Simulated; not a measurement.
**ReO3-type RuF₃**

Computed with an electronic-structure code (plane waves, PAW, 420 eV cutoff): PBE, scalar-relativistic, collinear spin, 8×8×8 k-mesh, Gaussian smearing of 0.05 eV. The datasets are the program's generated set soft_2.

```cif
data_structure
_symmetry_space_group_name_H-M 'P 1'
_symmetry_Int_Tables_number 1
_cell_length_a 4.0278
_cell_length_b 4.0278
_cell_length_c 4.0278
_cell_angle_alpha 90.000
_cell_angle_beta 90.000
_cell_angle_gamma 90.000
_cell_volume 65.34
loop_
_atom_site_label
_atom_site_type_symbol
_atom_site_fract_x
_atom_site_fract_y
_atom_site_fract_z
_atom_site_occupancy
Ru1 Ru 0.00000 0.00000 0.00000 1
F1 F 0.50000 0.00000 0.00000 1
F2 F 0.00000 0.00000 0.50000 1
F3 F 0.00000 0.50000 0.00000 1
```

This is a trial structure; measured cells of the compound in the Crystallography Open Database are in space group R-3c. The ideal cubic cell shuts out tilts of the octahedra, which such structures often take.

The geometry is fixed. Moments are started on Ru in several ways. q is the propagation vector of an order in a doubled cell, in units of this cell's reciprocal vectors; doubled cells take an equivalent mesh or are counted from a ferromagnetic run in the same cell, unless said otherwise. Energies count from the first row, the state in which the cell was relaxed.

The starts:
- ferromagnetic
- no spin polarisation
- antiparallel, q = (0, 0, 1/2)
- antiparallel, q = (0, 1/2, 1/2)
- antiparallel, q = (1/2, 1/2, 1/2)
- small parallel moments

Q: Which start ends lowest, and how far above it lies the solution without spin polarisation?

A: Lowest, alike within 0.5 meV/atom: ferromagnetic; antiparallel, q = (1/2, 1/2, 1/2) (which ended parallel); small parallel moments (which grew into the full parallel moments). Without spin polarisation the energy is 20 meV/atom higher.

```csv
start,largest typed moment (μB),ΔE (meV/atom),gap on the mesh (eV),P (GPa),final spin moments (μB)
ferromagnetic,1.39,0.0,metal,0.0,Ru 1.27; F 0.09
no spin polarisation,0.00,20.0,metal,-3.2,none
"antiparallel, q = (0, 0, 1/2)",1.00,8.7,metal,-1.6,"Ru 0.85, -0.85; F 0.08, -0.08"
"antiparallel, q = (0, 1/2, 1/2)",1.00,17.2,metal,-2.7,"Ru 0.45, -0.45; F 0.07, -0.07"
"antiparallel, q = (1/2, 1/2, 1/2)",1.00,0.0,metal,0.0,Ru 1.27; F 0.09
small parallel moments,0.50,0.0,metal,0.0,Ru 1.27; F 0.09
```

These starts lost their opposed signs and ended with parallel moments: antiparallel, q = (1/2, 1/2, 1/2).

The program noted a lower state or an instability beside: antiparallel, q = (0, 0, 1/2); antiparallel, q = (0, 1/2, 1/2). The lower rows of the table may be what it saw.

Without spin polarisation the pressure is 3.2 GPa lower than in the lowest state, so the magnetic solution wants the larger cell.

Only orders that fit these small cells were tried, so the real crystal's order may be another.

Site moments are of spin, integrated over atomic spheres.

The state of the open shells isn't shown to be the lowest.

Run times: 7 of the runs behind this (inputs of 4 to 8 atoms) needed 1.3 s to 3.1 min of wall time each (median 17 s), on 2 threads of Arm Neoverse V2. Launch command: `dft run input.yaml --threads 2 --pin off --max-ram 2662MiB --backend cpu --events-out ev --progress --plain --runs-dir out`. The hosts were shared with other jobs. The program was a development build.
